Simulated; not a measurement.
input.yaml

```yaml
crystal:
  lattice:
    - [2.6772397784, 0.0, 0.0]
    - [-1.3386198892, 2.3185576601, 0.0]
    - [0.0, 0.0, 8.6264613927]
  atoms:
    - { symbol: Re, position: [0.0, 1.0, 0.0] }
    - { symbol: Re, position: [0.0, 1.0, 0.5] }
    - { symbol: Re, position: [0.3333333333, 0.6666666667, 0.25] }
    - { symbol: Re, position: [0.6666666667, 0.3333333333, 0.75] }
hamiltonian:
  xc: pbesol
  pseudopotentials:
    kind: paw
    paw:
      Re: "pseudopotentials/Re.paw"
basis:
  ecutwfc: 420
  fft_grid_basis: typed
kpoints:
  mp_grid: { grid: [15, 15, 4], shift: [0, 0, 0] }
magnetization:
  spin_polarized: false
scf:
  occupations: { method: fermi_dirac, width: 0.1 }
  lower_state_search: "off"
output:
  stress: true
  write_density: true
  write_potential: true
  elf: true
  volumetric_format: npy
```

Output

```
Warning: the record states the generating functional pbe (its physics header spells it `PBE`), which answers neither for hamiltonian.xc's functional nor for the pbesol family's — results may be inconsistent (PPs are generated against a specific XC)
Engine: dft, aarch64-unknown-linux-gnu
Pseudopotentials: kind: paw
Pseudopotential: Re, paw, valence charge 15, recommended cutoff 420 eV (normal) 
Functional definition: PBEsol
  exchange = pbesol_x
  correlation = pbesol_c
Crystal: 4 atoms, lattice volume = 53.547 Å³
Basis set: ecut = 420 eV, 1067 PW (Γ)
Bands: 36, of which v1, the nominal top of the filled ones, is band 30 counted from 1 (29 counted from 0)
Symmetry: 24 space group operations
Space group: P63/mmc (ITA 194), of the structure as read, at distance tolerance 3.8e-5 Å
k-points: 81 of 900
Non-local potential: Re, projectors of the file, l = 0: 3, l = 1: 2, l = 2: 2, l = 3: 1
PAW form: soft (Blöchl's): semilocal exchange-correlation on the pseudo side does not see the compensation charge
PAW frozen core: Re, regenerated for the run's functional, and the local potential with it (the file was generated under x = pbe(κ = 0.804, μ = 0.2195149727645171), c = pbe(β = 0.06672455060314922))
PAW one-centre angular grid: Re, 590 points (default); XC on 64 Gauss nodes
Initial density: superposition of atomic densities (neutral atoms: chi_scale 0, normalization atom), corrected by the library's trained network
Initial wavefunctions: pseudopotential atomic-orbital guess
Functional: x = pbesol(κ = 0.804, μ = 0.12345679012345678), c = pbesol(β = 0.046)
SCF iter   1: F=—  HF=-42948.509273 eV  |F-HF|=—  |Δ(HF+E_count)|=         —  Δρ=9.67e-3  dr2=3.25e-2  ethr=1.77e-3  ⟨swp⟩=5.3  Hψ=10720  notcnv=0
SCF iter   2: F=—  HF=-42948.507599 eV  |F-HF|=—  |Δ(HF+E_count)|=   1.67e-3  Δρ=5.20e-3  dr2=8.27e-3  ethr=5.42e-5  ⟨swp⟩=1.3  Hψ=3603  notcnv=0
SCF iter   3: F=—  HF=-42948.507248 eV  |F-HF|=—  |Δ(HF+E_count)|=   3.51e-4  Δρ=5.23e-4  dr2=7.26e-5  ethr=1.38e-5  ⟨swp⟩=2.2  Hψ=3808  notcnv=0
SCF iter   4: F=—  HF=-42948.507242 eV  |F-HF|=—  |Δ(HF+E_count)|=   5.82e-6  Δρ=5.68e-5  dr2=1.32e-6  ethr=1.21e-7  ⟨swp⟩=2.2  Hψ=4432  notcnv=0
iter 5 did not close the SCF: its close was put off for the readings that it lacked (scf_convergence_deferred on its scf_iter line)
SCF iter   5: F=-42948.507242 eV  HF=-42948.507242 eV  |F-HF|=3.40e-8  |Δ(HF+E_count)|=   1.91e-7  Δρ=1.23e-5  dr2=6.53e-8  ethr=2.21e-9  ⟨swp⟩=2.2  Hψ=4221  notcnv=0
SCF iter   6: F=-42948.507242 eV  HF=-42948.507242 eV  |F-HF|=2.44e-9  |Δ(HF+E_count)|=   1.18e-8  Δρ=1.98e-6  dr2=3.32e-9  ethr=1.09e-10  ⟨swp⟩=6.2  Hψ=16680  notcnv=0
SCF 1 converged in 6 iterations: F = -42948.507242 eV  dr2 = 3.32e-9
SCF converged after 6 iterations
Free energy (F): -42948.507242 eV
Harris-Foulkes:  -42948.507242 eV  (|F-HF|=2.44e-9)
Internal energy: -42948.419384 eV  (E = F + TS)
E sigma→0 (E₀):  -42948.463313 eV
Entropy (-TS):   -0.087858 eV (-21.964 meV/atom)
Fermi energy:    26.693760 eV
--- Per-component energies (eV) ---
  E_band       = -139.224716
  E_kinetic    = 2192.609723
  E_local      = -2724.851423  (includes V_loc(G=0)·N_el)
  E_nonlocal   = 202.913983
  E_hartree    = 1001.705345
  E_xc         = -1614.602694
  E_vxc        = -1228.473409  (∫ρ·V_xc dr)
  E_paw        = -34125.354876  (= ΣΔE_a)
  E_vpaw       = -584.834077  (= ΣTr[D̂ρ^β])
  E_aug_tail   = -0.000299  (compensation charges beyond the density's cutoff)
  E_ewald      = -7881.772189
  E_core_change = 0.933046  (= ΣΔE_core)
  E_smearing   = -0.087858  (= −TS)
  E_closure    = 0.000000  (closes the sum)
  Σ components = -42948.507242   (vs F -42948.507242, Δ=0.00e0)
--- Stress (GPa, compression-positive) ---
       39.108795       0.000000       0.000000
        0.000000      39.108795       0.000000
        0.000000       0.000000      39.418140
  P = ⅓ Tr σ = 39.2119 GPa (392.119 kbar)
--- Band table (eV; the first three rows and the last of 81) ---
  k-point 0: bands = ["-53.1456", "-53.0732", "-53.0218", "-52.9481", "-15.9617", "-15.1858", "-15.0795", "-14.4951", "-14.4951", "-14.3804", "-14.3804", "-14.3724", "-14.3724", "-14.2554", "-14.2554", "-14.2286", "16.0706", "18.5795", "18.6435", "19.2374", "23.8374", "23.9445", "24.3841", "24.3841", "24.4367", "24.4367", "24.7911", "25.1971", "25.1971", "25.3533", "25.3533", "27.3470", "27.3470", "27.4733", "28.3259", "28.3259"]
  k-point 1: bands = ["-53.1387", "-53.0920", "-53.0028", "-52.9552", "-15.9011", "-15.4614", "-14.7931", "-14.4862", "-14.4862", "-14.4222", "-14.4222", "-14.3302", "-14.3302", "-14.3004", "-14.2646", "-14.2646", "16.2829", "17.7427", "19.1531", "19.2652", "23.9315", "24.4576", "24.4576", "24.4853", "24.5188", "24.5188", "24.6461", "25.0639", "25.0639", "25.2025", "25.2025", "26.9091", "27.5583", "27.5583", "28.2749", "28.2749"]
  k-point 2: bands = ["-53.1193", "-53.1193", "-52.9750", "-52.9750", "-15.7267", "-15.7267", "-14.5014", "-14.5014", "-14.4606", "-14.4606", "-14.4606", "-14.4606", "-14.2910", "-14.2910", "-14.2910", "-14.2910", "16.8821", "16.8821", "19.2960", "19.2960", "24.2902", "24.2902", "24.6080", "24.6080", "24.6080", "24.6080", "24.9549", "24.9549", "24.9549", "24.9549", "25.6638", "25.6638", "27.9796", "27.9796", "27.9796", "27.9796"]
  k-point 80: bands = ["-52.9458", "-52.9458", "-52.8934", "-52.8934", "-15.5592", "-15.5592", "-15.4595", "-15.4595", "-15.2456", "-15.2456", "-15.1869", "-15.1869", "-14.6919", "-14.6919", "-14.6414", "-14.6414", "20.8676", "20.8676", "21.7880", "21.7880", "22.3124", "22.3124", "22.6013", "22.6013", "24.1976", "24.1976", "24.2280", "24.2280", "26.6051", "26.6051", "27.8363", "27.8363", "30.3195", "30.3195", "30.6791", "30.6791"]
```

Cost: the PBEsol equation of state behind this (4 atoms in its input) took 4.1 s on 2 threads of Arm Neoverse V1. The host was shared, so the time is rough. The program was a development build.
